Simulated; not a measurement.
Level of theory: DFT PBE, scalar-relativistic, plane waves, PAW. Settings: cutoff 420 eV, Γ-centred meshes spaced at most about 0.3 Å⁻¹, and about 0.25 Å⁻¹ or finer for metals (2π included), Gaussian smearing. No spin polarisation.

Temperature and zero-point effects are left out.

Two forms of BiP3S2 were relaxed alike.

A.

```cif
data_structure
_symmetry_space_group_name_H-M 'P3m1'
_symmetry_Int_Tables_number 156
_cell_length_a 3.4957
_cell_length_b 3.4957
_cell_length_c 12.9142
_cell_angle_alpha 90.000
_cell_angle_beta 90.000
_cell_angle_gamma 120.000
_cell_volume 136.67
loop_
_atom_site_label
_atom_site_type_symbol
_atom_site_symmetry_multiplicity
_atom_site_Wyckoff_symbol
_atom_site_fract_x
_atom_site_fract_y
_atom_site_fract_z
_atom_site_occupancy
Bi1 Bi 1 a 0.00000 0.00000 0.35256 1
P1 P 1 c 0.66667 0.33333 0.65418 1
P2 P 1 a 0.00000 0.00000 0.74475 1
P3 P 1 a 0.00000 0.00000 0.09416 1
S1 S 1 b 0.33333 0.66667 0.01353 1
S2 S 1 b 0.33333 0.66667 0.50082 1
```

B.

```cif
data_structure
_symmetry_space_group_name_H-M 'Pc'
_symmetry_Int_Tables_number 7
_cell_length_a 11.0363
_cell_length_b 3.5158
_cell_length_c 6.6597
_cell_angle_alpha 90.000
_cell_angle_beta 98.666
_cell_angle_gamma 90.000
_cell_volume 255.45
loop_
_atom_site_label
_atom_site_type_symbol
_atom_site_symmetry_multiplicity
_atom_site_Wyckoff_symbol
_atom_site_fract_x
_atom_site_fract_y
_atom_site_fract_z
_atom_site_occupancy
Bi1 Bi 2 a 0.99125 0.92441 0.10084 1
P1 P 2 a 0.62611 0.72682 0.39085 1
P2 P 2 a 0.50054 0.20901 0.47172 1
P3 P 2 a 0.37230 0.19867 0.16510 1
S1 S 2 a 0.24419 0.79420 0.23250 1
S2 S 2 a 0.76515 0.29199 0.13991 1
```

Task: Which would you expect to be lower, and how large is the difference?

Result: B is lower, by 196 meV/atom. A has space group P3m1 (No. 156), 22.8 Å³/atom and no gap on its mesh; B has space group Pc (No. 7), 21.3 Å³/atom and no gap. Counting S atoms around Bi and P (those within 1.25 times the shortest such distance or 1.15 times the sum of covalent radii, 1.27 where that leaves under three; a plus sign parts nearer from farther groups; the shortest distance is added where it exceeds 1.18 times the sum of covalent radii; a slash parts the counts of unlike sites), A has Bi 3, P 3/3 from 2.8 Å/6 from 3.7 Å and B has Bi 2+1, P 1/1+1/6 from 3.4 Å. A and B both hold P–P nets. Even the lower one lies +0.03 eV/atom against the reference forms of the elements (uncorrected), so neither is stable at this level. In A, around Bi lie 3 S at 2.78 Å, 1 P at 3.34 Å and 6 Bi at 3.50 Å; around P on its first site lie 3 P at 2.33 Å and 3 S at 2.83 Å; around S on its first site lie 3 P at 2.27 Å; 3 more sites not described. In B, Bi is surrounded by 2 S at 2.83–2.86 Å, 2 Bi at 3.37 Å and 1 S at 3.38 Å; P on its first site has 1 S at 2.08 Å and 2 P at 2.30–2.40 Å; S on its first site is surrounded by 1 P at 2.10 Å, 1 P at 2.60 Å and 1 Bi at 2.83 Å; 3 more sites not described. Origin: A, invented; B, invented, then shaken at random and relaxed again.

No dispersion correction is applied, so the spacing and binding between layers, chains or molecules are poorly described (P3m1), and this can change margins and order among such cells. Spin–orbit coupling, which can matter for Bi, is left out. Cells relaxed within their symmetry can be saddle points.
